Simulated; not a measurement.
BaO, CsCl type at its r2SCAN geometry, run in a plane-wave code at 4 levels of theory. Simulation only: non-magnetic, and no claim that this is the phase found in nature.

The LDA input:
```yaml
crystal:
  lattice:
    - [3.3189077047, 0.0, 0.0]
    - [0.0, 3.3189077047, 0.0]
    - [0.0, 0.0, 3.3189077047]
  atoms:
    - { symbol: Ba, position: [0.0, 0.0, 0.0] }
    - { symbol: O, position: [0.5, 0.5, 0.5] }
kpoints:
  mp_grid: { grid: [8, 8, 8] }
  band_path:
    path: [[0.0, 0.0, 0.0], [0.0, 0.5, 0.0], [0.5, 0.5, 0.0], [0.5, 0.5, 0.5]]
    npoints: 1
hamiltonian:
  xc: lda
scf:
  occupations: { method: fixed }
  n_extra_bands: 4
output:
  forces: true
  stress: true
  eigenvalues: true
```

Main results, then, where recorded, the levels near the gap in eV from the Fermi energy (columns number the bands from 0), one row a point of the path (Γ, X, M, R):
```
Crystal: 2 atoms, lattice volume = 36.558 Å³
Symmetry: 48 space group operations
Space group: Pm-3m (ITA 221)
```
```
Basis set: ecut = 420 eV, 739 PW (Γ)
k-points: 35 of 512
SCF 1 converged in 7 iterations: F = -6337.097337 eV  dr2 = 1.26e-10
Free energy (F): -6337.097337 eV
Fermi energy:    10.287010 eV
--- Stress (GPa, compression-positive) ---
       -6.152646       0.000000       0.000000
        0.000000      -6.152646       0.000000
        0.000000       0.000000      -6.152646
  P = ⅓ Tr σ = -6.1526 GPa (-61.526 kbar)
```
```tsv
band_4	band_5	band_6	band_7	band_8	band_9	band_10
-10.472	0.000	0.000	0.000	1.777	1.777	5.020
-10.085	-2.239	-0.759	-0.759	2.835	6.634	7.052
-9.802	-0.618	-0.618	-0.279	3.391	3.765	6.840
-12.166	-2.816	-2.816	-2.816	7.108	7.108	7.108
```

The LDA gap is direct at Γ: 1.78 eV.

PBE+SOC. Against the first input these blocks differ (the band path and keys that only write files left aside):
```yaml
hamiltonian:
  xc: pbe
scf:
  occupations: { method: fixed }
  n_extra_bands: 8
magnetization:
  noncollinear: true
  spin_orbit: true
```

```
Basis set: ecut = 420 eV, 739 PW (Γ)
k-points: 35 of 512
SCF 1 converged in 8 iterations: F = -6523.659975 eV  dr2 = 1.10e-9
Free energy (F): -6523.659975 eV
Fermi energy:    10.730299 eV
--- Stress (GPa, compression-positive) ---
        1.458329       0.000000       0.000000
        0.000000       1.458329       0.000000
        0.000000       0.000000       1.458329
  P = ⅓ Tr σ = 1.4583 GPa (14.583 kbar)
```
```tsv
band_8	band_9	band_10	band_11	band_12	band_13	band_14	band_15	band_16	band_17	band_18	band_19	band_20	band_21
-9.998	-9.998	-0.176	-0.176	0.000	0.000	0.000	0.000	1.803	1.803	1.803	1.803	5.150	5.150
-9.580	-9.580	-2.230	-2.230	-0.819	-0.819	-0.793	-0.793	2.841	2.841	6.648	6.648	7.093	7.093
-9.839	-9.839	-0.749	-0.749	-0.595	-0.595	-0.330	-0.330	3.360	3.360	3.811	3.811	6.750	6.750
-11.745	-11.745	-2.828	-2.828	-2.828	-2.828	-2.828	-2.828	7.045	7.045	7.045	7.045	7.105	7.105
```

PBE+SOC gives a direct gap of 1.80 eV at Γ. The mean pressure is +1.46 GPa (compression positive), so PBE+SOC would enlarge the cell's volume.

r2SCAN. Against the first input these blocks differ (the band path and keys that only write files left aside):
```yaml
hamiltonian:
  xc: r2scan
```

```
Basis set: ecut = 500 eV, 925 PW (Γ)
k-points: 35 of 512
SCF 1 converged in 7 iterations: F = -6535.400133 eV  dr2 = 1.22e-9
Free energy (F): -6535.400133 eV
Fermi energy:    10.459563 eV
--- Stress (GPa, compression-positive) ---
        0.006153       0.000000       0.000000
        0.000000       0.006153       0.000000
        0.000000       0.000000       0.006153
  P = ⅓ Tr σ = 0.0062 GPa (0.062 kbar)
```
```tsv
band_4	band_5	band_6	band_7	band_8	band_9	band_10
-10.983	0.000	0.000	0.000	2.275	2.275	6.156
-10.605	-2.110	-0.760	-0.760	3.309	7.333	7.826
-10.332	-0.620	-0.620	-0.286	3.925	4.408	7.365
-12.653	-2.769	-2.769	-2.769	7.702	7.702	7.702
```

r2SCAN gives a direct gap of 2.27 eV at Γ. The mean stress is close to zero (0.01 GPa).

Problem. In the first input these blocks are replaced (the band path and keys that only write files left aside):
```yaml
kpoints:
  mp_grid: { grid: [6, 6, 6] }
hamiltonian:
  xc: hse06
```
What comes out?

Solution.
```
Basis set: ecut = 420 eV, 739 PW (Γ)
k-points: 20 of 216
SCF 1 stopped early in 2 iterations: F = -6518.897990 eV  dr2 = 5.88e-5
Exchange kernel: α = 0.2500, screened, ω = 0.2079 Å⁻¹, Wigner–Seitz truncation, v(0) = 1045.2581 eV·Å³, q-mesh 6×6×6
SCF 2 stopped early in 6 iterations: F = -6523.477257 eV  dr2 = 1.66e-6
hybrid outer 1: dexx = +6.162e-3 eV, tail = 1.49e-5 eV
SCF 3 converged in 3 iterations: F = -6523.477160 eV  dr2 = 7.64e-9
hybrid outer 2: dexx = +1.631e-7 eV, tail = 2.16e-8 eV, Δε = 2.15e-3 eV
Free energy (F): -6523.477160 eV
Fermi energy:    9.717802 eV
--- Stress (GPa, compression-positive) ---
       -0.796940       0.000000       0.000000
        0.000000      -0.796940       0.000000
        0.000000       0.000000      -0.796940
  P = ⅓ Tr σ = -0.7969 GPa (-7.969 kbar)
```
```tsv
band_4	band_5	band_6	band_7	band_8	band_9	band_10
-11.012	0.000	0.000	0.000	3.175	3.175	6.685
-10.596	-2.318	-0.802	-0.802	4.295	8.320	9.237
-10.308	-0.662	-0.662	-0.291	4.764	5.282	8.341
-12.758	-2.953	-2.953	-2.953	8.774	8.774	8.774
```
With HSE06 the gap is 3.17 eV and direct, at Γ. The mean pressure is -0.8 GPa (compression positive), so HSE06 would shrink the cell's volume. (The program warns that its thresholds are loose for a hybrid's stress.)

Small level splittings and stresses of the hybrids carry the error of their coarser meshes.

Totals of different functionals, or with and without spin-orbit coupling, can't be compared.

Only the levels marked +SOC include spin-orbit coupling.

The meshes of the hybrids are coarse, so their gaps aren't converged to the digits shown.

Time and hardware: 7 timed runs behind this (inputs of 2 atoms) took 4.6 s to 2.5 min of wall time each (median 14 s), on 2 threads (processor not recorded). For example: PBE band structure, 4.6 s; LDA single point, 6.5 s; r2SCAN single point, 6.6 s; PBE relaxation, 20 s; r2SCAN relaxation, 24 s; HSE06 single point, 2.5 min. Launch command: `dft run input.yaml --threads 2 --pin off --max-ram 2211MiB --backend cpu --events-out ev --progress --plain --runs-dir out`. The times give a sense of scale, and aren't a controlled comparison. The program was a development build.
